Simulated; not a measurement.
input.yaml

```yaml
crystal:
  lattice:
    - [-1.9148377254, 1.9150459, 1.3749219825]
    - [1.9150459, -1.9148377254, 1.3749219825]
    - [3.5010080179, 3.5010080179, -1.3745407104]
  atoms:
    - { symbol: Nb, position: [9.41294e-05, 0.9999058706, 1.0] }
    - { symbol: Nb, position: [0.7499058706, 0.2500941294, 0.5] }
hamiltonian:
  xc: blyp
  pseudopotentials:
    kind: paw
    paw:
      Nb: "pseudopotentials/Nb.paw"
basis:
  ecutwfc: 420
  fft_grid_basis: typed
kpoints:
  mp_grid: { grid: [15, 15, 7], shift: [0, 0, 0] }
magnetization:
  spin_polarized: false
scf:
  occupations: { method: fermi_dirac, width: 0.1 }
  lower_state_search: "off"
output:
  stress: true
```

Output

```
Engine: dft, x86_64-unknown-linux-gnu
Pseudopotentials: kind: paw
Pseudopotential: Nb, paw, valence charge 13, recommended cutoff 420 eV (normal) 
Functional definition: BLYP
  parameter beta = 0.0042
  parameter a = 0.04918
  parameter b = 0.132
  parameter c = 0.2533
  parameter d = 0.349
  exchange = b88_x(beta = beta)
  correlation = lyp_c(a = a, b = b, c = c, d = d)
Crystal: 2 atoms, lattice volume = 36.872 Å³
Basis set: ecut = 420 eV, 729 PW (Γ), exchange–correlation on 48×48×72 points (8 copies of the dense FFT grid, shifted against one another)
Bands: 17, of which v1, the nominal top of the filled ones, is band 13 counted from 1 (12 counted from 0)
Symmetry: 4 space group operations
Space group: C2/c (ITA 15), of the structure as read, at distance tolerance 3.3e-5 Å
k-points: 424 of 1575
Non-local potential: Nb, projectors of the file, l = 0: 3, l = 1: 2, l = 2: 2, l = 3: 1
PAW form: soft (Blöchl's): semilocal exchange-correlation on the pseudo side does not see the compensation charge
PAW frozen core: Nb, regenerated for the run's functional, and the local potential with it (the file was generated under x = pbe(κ = 0.804, μ = 0.2195149727645171), c = pbe(β = 0.06672455060314922))
PAW one-centre angular grid: Nb, 590 points (default); XC on 64 Gauss nodes
Initial density: superposition of atomic densities (neutral atoms: chi_scale 0, normalization atom), corrected by the library's trained network
Initial wavefunctions: pseudopotential atomic-orbital guess
Functional: x = b88, c = lyp
SCF iter   1: F=—  HF=-9129.990559 eV  |F-HF|=—  |Δ(HF+E_count)|=         —  Δρ=9.79e-3  dr2=4.14e-2  ethr=1.77e-3  ⟨swp⟩=5.1  Hψ=32389  notcnv=0
SCF iter   2: F=—  HF=-9129.981825 eV  |F-HF|=—  |Δ(HF+E_count)|=   8.73e-3  Δρ=5.84e-3  dr2=1.48e-2  ethr=1.59e-4  ⟨swp⟩=1.0  Hψ=10600  notcnv=0
SCF iter   3: F=—  HF=-9129.978153 eV  |F-HF|=—  |Δ(HF+E_count)|=   3.67e-3  Δρ=5.38e-4  dr2=6.36e-5  ethr=5.71e-5  ⟨swp⟩=2.9  Hψ=12973  notcnv=0
SCF iter   4: F=—  HF=-9129.978194 eV  |F-HF|=—  |Δ(HF+E_count)|=   4.10e-5  Δρ=4.54e-5  dr2=3.87e-7  ethr=2.44e-7  ⟨swp⟩=2.3  Hψ=10889  notcnv=0
iter 5 did not close the SCF: its close was put off for the readings that it lacked (scf_convergence_deferred on its scf_iter line)
SCF iter   5: F=-9129.978194 eV  HF=-9129.978194 eV  |F-HF|=1.54e-8  |Δ(HF+E_count)|=   4.36e-8  Δρ=1.12e-5  dr2=3.40e-8  ethr=1.49e-9  ⟨swp⟩=2.0  Hψ=12957  notcnv=0
SCF iter   6: F=-9129.978194 eV  HF=-9129.978194 eV  |F-HF|=1.09e-10  |Δ(HF+E_count)|=   4.28e-9  Δρ=2.45e-6  dr2=1.38e-9  ethr=1.31e-10  ⟨swp⟩=2.0  Hψ=25948  notcnv=0
SCF 1 converged in 6 iterations: F = -9129.978194 eV  dr2 = 1.38e-9
SCF converged after 6 iterations
Free energy (F): -9129.978194 eV
Harris-Foulkes:  -9129.978194 eV  (|F-HF|=1.09e-10)
Internal energy: -9129.903297 eV  (E = F + TS)
E sigma→0 (E₀):  -9129.940745 eV
Entropy (-TS):   -0.074897 eV (-37.448 meV/atom)
Fermi energy:    18.034202 eV
--- Per-component energies (eV) ---
  E_band       = -134.420088
  E_kinetic    = 791.749292
  E_local      = -1429.996512  (includes V_loc(G=0)·N_el)
  E_nonlocal   = 241.343056
  E_hartree    = 447.973256
  E_xc         = -345.219698
  E_vxc        = -418.044396  (∫ρ·V_xc dr)
  E_paw        = -6179.439651  (= ΣΔE_a)
  E_vpaw       = -215.418653  (= ΣTr[D̂ρ^β])
  E_aug_tail   = 0.000018  (compensation charges beyond the density's cutoff)
  E_ewald      = -2656.486665
  E_core_change = 0.173607  (= ΣΔE_core)
  E_smearing   = -0.074897  (= −TS)
  E_closure    = 0.000000  (closes the sum)
  Σ components = -9129.978194   (vs F -9129.978194, Δ=0.00e0)
--- Stress (GPa, compression-positive) ---
        6.561963      -0.012048       0.014926
       -0.012048       6.561963       0.014926
        0.014926       0.014926       7.172351
  P = ⅓ Tr σ = 6.7654 GPa (67.654 kbar)
```

The BLYP equation of state behind this (2 atoms in its input) took 5.6 s on 2 threads of AMD EPYC 7R43 (Zen 3). The host was shared with other jobs. The program was a development build.
